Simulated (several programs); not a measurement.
## ZnCdSe2 (ordering on wurtzite) from semi-empirical methods to plane-wave DFT

ZnCdSe2 as one 4-atom ordering (P3m1) on the wurtzite lattice, relaxed with r2SCAN in the unnamed code, was computed with several methods. The symmetry is P3m1 (No. 156, trigonal); a = 4.154 Å, c = 6.882 Å in the conventional setting, 25.72 Å³ an atom. Around Zn lie 4 Se at 2.45–2.51 Å; around Cd lie 4 Se at 2.61–2.65 Å; around Se lie 1 Zn at 2.45 Å and 3 Cd at 2.61 Å; around Se lie 3 Zn at 2.51 Å and 1 Cd at 2.65 Å. The calculation is spin-unpolarised, and the structure need not be a phase that has been made.

```cif
data_structure
_symmetry_space_group_name_H-M 'P3m1'
_symmetry_Int_Tables_number 156
_cell_length_a 4.1543
_cell_length_b 4.1543
_cell_length_c 6.8822
_cell_angle_alpha 90.000
_cell_angle_beta 90.000
_cell_angle_gamma 120.000
_cell_volume 102.86
loop_
_atom_site_label
_atom_site_type_symbol
_atom_site_symmetry_multiplicity
_atom_site_Wyckoff_symbol
_atom_site_fract_x
_atom_site_fract_y
_atom_site_fract_z
_atom_site_occupancy
Zn1 Zn 1 b 0.33333 0.66667 0.99887 1
Cd1 Cd 1 c 0.66667 0.33333 0.50586 1
Se1 Se 1 b 0.33333 0.66667 0.35492 1
Se2 Se 1 c 0.66667 0.33333 0.89034 1
```

Gaps and times are for a single point on this cell; volume and bulk modulus come from each method's own relaxation or energy curve at fixed shape, which is too stiff where a cell has free coordinates or axes. Times are rough, from shared hosts (Arm Neoverse N1; Arm Neoverse V2). Each method has its own mesh and cell size. A dagger marks a closed or tiny gap in a crystal that DFT finds insulating: a failure of the method or a wrong SCF state. A double dagger marks a value from a curve with shape and coordinates held. A star marks a curve whose lowest point is an end point. PM6 (MOPAC), PM7 (MOPAC), GFN1-xTB (tblite), GFN2-xTB (tblite) treat a cluster of cells at its zone centre, which samples few k points: where these miss a band edge, the gap comes out too large for that reason alone. Gaps from k meshes are read at a limited set of points (mesh, symmetry points, PBE's band edges), so each method's own least gap may be somewhat smaller. Force fields have no electrons; where one was fitted to this phase, its volume and modulus reflect the fit. xTB and the PM methods were fitted mostly to molecules, and can miss a solid's gap by electronvolts. Minimal bases can be far off for gaps. Times of the plane-wave ladder aren't listed, since it ran on unlike processors and cards. GLLB-SC's gap includes the derivative discontinuity. G0W0 is at finite bands, cutoff and mesh. d marks a direct gap, i an indirect one (no mark: not told apart), a dash a value that wasn't computed or didn't pass its checks.

| method | kind | gap (eV) | own volume (Å³/atom) | bulk modulus (GPa) | atoms computed | processor time |
| --- | --- | --- | --- | --- | --- | --- |
| CdTeZnSeHgS0.sw (LAMMPS) | force field | – | 25.08 | 61‡ | 4 | – |
| PM6 (MOPAC) | semi-empirical | 2.27 | – | – | cluster | – |
| GFN1-xTB (tblite) | tight binding | 0.00† | 27.62‡ | 40‡ | cluster | – |
| light PBE (260 eV and a coarse mesh) | light plane-wave | 0.74 d | – | – | 4 | 3.4 s |
| GFN2-xTB (tblite) | tight binding | 2.94 | 27.94‡ | 30‡ | cluster | – |
| PM7 (MOPAC) | semi-empirical | 2.45 | – | – | cluster | – |
| PBE/SZV (CP2K) | small basis | 1.09 d | 28.02*‡ | 50*‡ | 4 | – |
| PBE | semilocal | 0.72 d | 26.59 | 50‡ | 4 | – |
| PBE/DZVP (CP2K) | small basis | 0.72 d | 26.90‡ | 50‡ | 4 | – |
| PBE/single zeta (GPAW) | small basis | 0.67 d | – | – | 4 | – |
| GLLB-SC (GPAW) | model potential | 1.55 | – | – | 4 | – |
| r2SCAN | semilocal | 1.24 d | 25.72 | 58‡ | 4 | – |
| PBE+SOC | semilocal | 0.59 d | – | – | 4 | – |
| HSE06 | hybrid | 1.72 d | – | – | 4 | – |
| PBE0 | hybrid | 2.33 d | – | – | 4 | – |
| G0W0@PBE (120 eV screening cutoff) | many-body | 1.49 | – | – | 4 | – |

Against HSE06 (1.72 eV) and with closed or daggered gaps left aside, the nearest gap at the points sampled is that of GLLB-SC (GPAW) (-0.17 eV) and the farthest that of GFN2-xTB (tblite) (+1.22 eV). HSE06 is only a yardstick of convenience, and nearness to it can be luck.

Volumes against r2SCAN's: CdTeZnSeHgS0.sw (LAMMPS) -2.5 %, PBE +3.4 %.

Only the rows marked +SOC include spin-orbit coupling.
